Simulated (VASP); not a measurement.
# InP: self-consistent run, by LTBOUNDLIBXC

InP, F-43m (no. 216), 2 atoms in the cell. SCAN; PAW potentials In_d, P (PBE set).

| LTBOUNDLIBXC | Pressure (GPa) | Gap on the mesh (eV) |
|---|---|---|
| default | 0.92 | 1.063 |
| .True. | 0.54 | 1.065 |

## Input of the first row

INCAR:
```
SYSTEM = InP
PREC = Accurate ; ENCUT = 520
EDIFF = 1E-7 ; ISMEAR = 0
SIGMA = 0.02 ; LREAL = .False.
LASPH = .True. ; ALGO = Normal
NELM = 100 ; ISIF = 2
LWAVE = .False. ; LCHARG = .False.
METAGGA = LIBXC ; LMIXTAU = .True.
LIBXC1 = MGGA_X_SCAN ; LIBXC2 = MGGA_C_SCAN
GGA_COMPAT = .False.
```

KPOINTS:
```
k-points
0
Gamma
  7 7 7
```

POSCAR:
```
InP
1.0
    0.0000000000      2.9305000000      2.9305000000
    2.9305000000      0.0000000000      2.9305000000
    2.9305000000      2.9305000000      0.0000000000
In P
1 1
Direct
    0.0000000000      0.0000000000      0.0000000000
    0.7500000000      0.7500000000      0.7500000000
```

Commands:
```
cat potpaw_PBE.64/In_d/POTCAR potpaw_PBE.64/P/POTCAR > POTCAR
mpirun -np 1 vasp_std > vasp.out
```

Changes of the last row against the first:
```
+ LTBOUNDLIBXC = True
```

VASP 6.6.1 took 58 s on 1 core (Intel Xeon Platinum 8488C (Sapphire Rapids)), a shared host.
